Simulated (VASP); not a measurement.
# SnO₂: convergence, Bader charges

SnO₂, P4_2/mnm (no. 136), 6 atoms in the cell. PBE, Bader analysis of the density; PAW potentials Sn_d, O (PBE set). VASP 6.6.1.

Wanted: Bader charges within 0.02 e; Bader volumes within 2 %.

Bader charges: positive where electrons are lost; found after the run by Yu and Trinkle's weights, with regions from AECCAR0 + AECCAR2 (from CHGCAR where LAECHG is off, as in the naive input) and electrons from CHGCAR.

POSCAR:
```
SnO2
1.0
    4.7380000000      0.0000000000      0.0000000000
    0.0000000000      4.7380000000      0.0000000000
    0.0000000000      0.0000000000      3.1865000000
Sn O
2 4
Direct
    0.5000000000      0.5000000000      0.5000000000
    0.0000000000      0.0000000000      0.0000000000
    0.8071000000      0.1929000000      0.5000000000
    0.6929000000      0.6929000000      0.0000000000
    0.1929000000      0.8071000000      0.5000000000
    0.3071000000      0.3071000000      0.0000000000
```

The series start from Fine FFT grid: 80 × 80 × 50; Cutoff ENCUT (eV): 500; k mesh: 5 × 5 × 7; PREC: Accurate. Each series keeps the choices made before it, and each single choice may use up half of a tolerance.

## Fine FFT grid

| Fine FFT grid | Bader charges, largest deviation (e) | Bader volumes, largest deviation against the largest value | SCF iterations | Time (s) |
|---|---|---|---|---|
| 40 × 40 × 28 | 0.021 | 0.94 % | 14 | 6.4 |
| 54 × 54 × 36 | 0.013 | 0.59 % | 14 | 7.1 |
| 80 × 80 × 50 | 0.006 | 0.28 % | 14 | 9.2 |
| 108 × 108 × 72 | 0.003 | 0.13 % | 14 | 12 |
| 150 × 150 × 100 (reference) | 0.000 | 0 % | 14 | 27 |

Chosen: 80 × 80 × 50, the loosest value from which every tighter one stays within half of the tolerance.

## Cutoff ENCUT (eV)

| Cutoff ENCUT (eV) | Bader charges, largest deviation (e) | Bader volumes, largest deviation against the largest value | SCF iterations | Time (s) |
|---|---|---|---|---|
| 300 | 0.049 | 0.2 % | 13 | 5.6 |
| 400 | 0.002 | 0.094 % | 13 | 6.1 |
| 500 | 0.005 | 0.047 % | 14 | 9.2 |
| 700 (reference) | 0.000 | 0 % | 14 | 14 |

Chosen: 400.

## k mesh

| k mesh | Bader charges, largest deviation (e) | Bader volumes, largest deviation against the largest value | SCF iterations | Time (s) |
|---|---|---|---|---|
| 2 × 2 × 3 | 0.009 | 0.26 % | 13 | 4.3 |
| 3 × 3 × 5 | 0.001 | 0.031 % | 13 | 4.9 |
| 5 × 5 × 7 | 0.000 | 0.0078 % | 13 | 6.1 |
| 6 × 6 × 9 | 0.000 | 0 % | 13 | 9.8 |
| 8 × 8 × 12 (reference) | 0.000 | 0 % | 13 | 16 |

Chosen: 2 × 2 × 3.

## PREC

| PREC | Bader charges, largest deviation (e) | Bader volumes, largest deviation against the largest value | SCF iterations | Time (s) |
|---|---|---|---|---|
| Accurate | 0.000 | 0 % | 13 | 4.3 |
| Normal | 0.001 | 0.086 % | 13 | 3.9 |

Chosen: Accurate; no other choice that stays within half of the tolerance saves 30 % of the time.

## All choices together

| Input | Bader charges, largest deviation (e) | Bader volumes, largest deviation against the largest value | Time (s) |
|---|---|---|---|
| pseudo valence density as the reference, default grid (naive) | 0.067 | 1.8 % | 5.7 |
| chosen settings | 0.000 | 0.07 % | 4.3 |
| reference settings throughout | 0.000 | 0 % | 62 |

The tolerance is met.

Values of the reference run: Bader charges: 2.484, 2.484, -1.242, -1.242, -1.242, -1.242 e; Bader volumes: 10.18, 10.18, 12.79, 12.79, 12.79, 12.79 Å³.

## The input

INCAR:
```
PREC = Accurate ; ENCUT = 400
EDIFF = 1E-6 ; ISMEAR = 0
SIGMA = 0.02 ; LASPH = True
LREAL = False ; ALGO = Normal
NELM = 120 ; LWAVE = False
LCHARG = True ; NBANDS = 35
KPAR = 4 ; GGA = PE
LAECHG = True ; LORBIT = 11
NGXF = 80 ; NGYF = 80
NGZF = 50
```

KPOINTS:
```
Automatic mesh
0
Gamma
  2 2 3
  0 0 0
```

Commands:
```
cat potpaw_PBE.64/Sn_d/POTCAR potpaw_PBE.64/O/POTCAR > POTCAR
mpirun -np 4 vasp_std > vasp.out
# then, outside VASP: Bader regions from AECCAR0 + AECCAR2, electrons from CHGCAR
```

Limits: the charges usually drift with the spacing of the fine grid, so the finest grid run can still be off by some thousandths to hundredths of an electron.

The chosen input took VASP 6.6.1 4.3 s on 4 cores (Intel Xeon 6975P-C (Granite Rapids)), a shared host.

## An input that fails: density file switched off

It ends without the result that was asked for.

Changes against the starting input:
```
- LCHARG = True
+ LCHARG = False
```
